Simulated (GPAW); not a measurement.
Wanted: an ASE script for a GPAW 26.7.0 run.

```
Task                      : band structure
Functional                : PBE
Potentials or basis       : GPAW PAW data sets (gpaw-data 1.2.1)
Cutoff                    : 800 eV
Basis                     : pw
k mesh                    : 7 × 7 × 7
Occupations               : fermi-dirac, width 0.05 eV
Spin                      : spin-orbit coupling, no magnetisation
Maxiter                   : 150
Band path                 : GXWKGLUWLK,UX
Band points               : 80
spin axis theta (degrees) : 90
spin axis phi (degrees)   : 45
Soc after scf             : second variation
```

Crystal: RhO2.

```
Rh O
1.0
     0.00000    2.39676    2.39676
     2.39676    0.00000    2.39676
     2.39676    2.39676    0.00000
Rh O
1 2
Direct
  0.00000 0.00000 0.00000
  0.25000 0.25000 0.25000
  0.75000 0.75000 0.75000
```

The cell comes from a database or a generator and needn't be the stable form of this composition.

The input as run:

run.py

```python
import numpy as np
from ase import Atoms
from ase.dft.bandgap import bandgap
from ase.io import write
from ase.units import GPa
from gpaw import GPAW, PW
from gpaw.spinorbit import soc_eigenstates

atoms = Atoms(['Rh', 'O', 'O'],
              cell=[[0.0, 2.39676113, 2.39676113],
                    [2.39676113, 0.0, 2.39676113],
                    [2.39676113, 2.39676113, 0.0]],
              scaled_positions=[[0.0, 0.0, 0.0],
                                [0.25, 0.25, 0.25],
                                [0.75, 0.75, 0.75]],
              pbc=True)

calc = GPAW(mode=PW(800),
            xc='PBE',
            kpts={'size': (7, 7, 7), 'gamma': True},
            occupations={'name': 'fermi-dirac', 'width': 0.05},
            nbands=26,
            convergence={'density': 1e-05, 'energy': 1e-05},
            maxiter=150,
            txt='gpaw.txt')
atoms.calc = calc
energy = atoms.get_potential_energy()
forces = atoms.get_forces()
stress = atoms.get_stress()
calc.write('gs.gpw')
write('result.traj', atoms)
print(f'Energy: {energy:.6f} eV')
print('Forces (eV/A):')
print(forces.round(4))
print('Stress (GPa):', (stress / GPa).round(3))
print('Fermi level:', round(calc.get_fermi_level(), 4), 'eV')
print(f'Gap: {bandgap(calc)[0]:.4f} eV, direct: {bandgap(calc, direct=True)[0]:.4f} eV')

path = atoms.cell.bandpath('GXWKGLUWLK,UX', npoints=80, eps=1e-4)
bs_calc = calc.fixed_density(kpts=path, symmetry='off', nbands=37,
                             convergence={'bands': 'CBM+6.0', 'eigenstates': 1e-6}, txt='bands.txt')
bs = bs_calc.band_structure()
bs.write('bs.json')
print(f'Gap on the path: {bandgap(bs_calc)[0]:.4f} eV')

soc = soc_eigenstates(bs_calc, theta=90, phi=45)
np.savetxt('soc_bands.dat', soc.eigenvalues(), fmt='%.4f')
mesh = soc_eigenstates('gs.gpw', theta=90, phi=45)
np.savetxt('soc_mesh.dat', mesh.eigenvalues(), fmt='%.4f')
print('Fermi level with spin-orbit coupling:', round(mesh.fermi_level, 4), 'eV')
```

Potentials or basis: GPAW PAW data sets (gpaw-data 1.2.1), pw.

The run is started by

```bash
$ OMP_NUM_THREADS=1 python run.py
```

It gave:

| Property | Result |
| --- | --- |
| Pressure | 25.8 GPa |
| Band gap along the path | none (metal or under the smearing width) |

Caveat: spin-orbit coupling was added after a scalar SCF, so levels and gaps hold it while energy, forces, pressure and moments don't; this program's spin-orbit splittings come out too wide for heavy elements.

Wall time 70 s on 1 thread of Arm Neoverse V1, with other jobs on the host, peak memory 0.33 GiB.
